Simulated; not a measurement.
A relaxed cell of La₃O is given with its symmetry left out. The cell was found from a structure generator's guess, not taken from experiment.

Level of theory: DFT PBE, scalar-relativistic, plane waves, PAW. Cutoff 420 eV, Γ-centred mesh, Gaussian smearing, no spin polarisation.

```xyz
4
Lattice="6.0678 0.0000 0.0000 -3.0339 5.2548 0.0000 0.0000 0.0000 3.3466" Properties=species:S:1:pos:R:3 pbc="T T T"
La    3.0339    0.0000    0.0000
La   -1.5169    2.6274    0.0000
La    1.5169    2.6274    0.0000
O     0.0000    0.0000    1.6733
```

The zero of energy is the elements' standard structures at the same level (O₂ as a molecule); no fitted shifts are applied.

Question: What space group does it have?

Answer: P6/mmm (No. 191). Conventional cell: a = 6.068 Å, c = 3.347 Å. La is surrounded by 4 La at 3.03 Å, 2 La at 3.35 Å, 4 O at 3.46 Å and 8 La at 4.52 Å; O is surrounded by 2 O at 3.35 Å and 12 La at 3.46 Å.

Question: What is its formation energy per atom?

Answer: +0.21 eV/atom. The separate elements lie lower, so it is unstable against them.

Question: Is it a metal?

Answer: Yes, bands cross the Fermi level on the 12×12×14 mesh.

The last run used a 12×12×14 mesh (in the run's order of axes) for its 4-atom cell and Gaussian smearing of 0.10 eV. An odd number of electrons in the primitive cell allows no gap without spin; a larger cell or a magnetic state could open one. The cell is a metal run without spin; a magnetic state may lie lower. A structure relaxed within its symmetry needn't be a true minimum. Another cell of La3O relaxed alike, in P6_3/mcm, lies 1.49 eV/atom lower, so this cell isn't the stable form at this level.

Wall time of the runs, where recorded: PBE single point (4 atoms), 1.4 s; PBE cell relaxation (3 runs, 4 to 8 atoms), 5.2 s to 2.2 min each. They ran on one thread of Intel Xeon 6975P-C (Granite Rapids). Launch command: `dft run input.yaml --threads 1 --pin off --max-ram 2560MiB --backend cpu --events-out ev --progress --plain --runs-dir out`. The times give a sense of scale, and aren't a controlled comparison. The hosts were shared, and the program was a development build.
